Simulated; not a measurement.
**Convex hull of Ba–Hf**

Theory: DFT PBE, scalar-relativistic, plane waves, PAW. All cells share a 420 eV cutoff and Γ-centred k meshes spaced at most about 0.3 Å⁻¹ (about 0.25 or finer for metals, 2π included). No spin polarisation.

The zero of energy is the elements' standard structures at the same level; no fitted shifts are applied.

All energies are static (0 K, no zero-point motion). These runs have no spin–orbit coupling, which can matter for Hf.

Database cells and invented structures were relaxed alike (other known phases may be missing); the table has the lowest at each composition. The lowest database cells of Ba (-0.001) and Hf (-0.001) lie slightly below the reference, and the hull starts from those values.

```json
{"phase": "Ba3Hf", "lowest structure": "P6_3/mmc (No. 194)", "reached from": "Ni3Sn (D0_19) type (P6_3/mmc)", "V (Å³/atom)": "44.2", "ΔE_f (eV/atom)": "0.626", "above hull (eV/atom)": "0.627", "gap on mesh (eV)": "0.00"}
{"phase": "Ba2Hf", "lowest structure": "P6/mmm (No. 191)", "reached from": "AlB2 type (P6/mmm)", "V (Å³/atom)": "38.0", "ΔE_f (eV/atom)": "0.774", "above hull (eV/atom)": "0.775", "gap on mesh (eV)": "0.00"}
{"phase": "BaHf", "lowest structure": "P-6m2 (No. 187)", "reached from": "tungsten carbide type (P-6m2)", "V (Å³/atom)": "31.3", "ΔE_f (eV/atom)": "0.828", "above hull (eV/atom)": "0.830", "gap on mesh (eV)": "0.00"}
{"phase": "BaHf2", "lowest structure": "Fm-3m (No. 225)", "reached from": "fluorite type (Fm-3m)", "V (Å³/atom)": "29.8", "ΔE_f (eV/atom)": "1.747", "above hull (eV/atom)": "1.748", "gap on mesh (eV)": "0.00"}
```

No compound lies below the elements; the nearest is Ba3Hf at 0.626 eV/atom.

Ba3Hf in this cell would release 0.63 eV/atom by parting into 75.0 % Ba + 25.0 % Hf (shares of atoms). Ba2Hf in this cell would release 0.78 eV/atom by parting into 66.7 % Ba + 33.3 % Hf (shares of atoms). BaHf in this cell would release 0.83 eV/atom by parting into 50.0 % Ba + 50.0 % Hf (shares of atoms). Some structure types and database cells were kept out of the candidates from the start, so a known form may be missing.
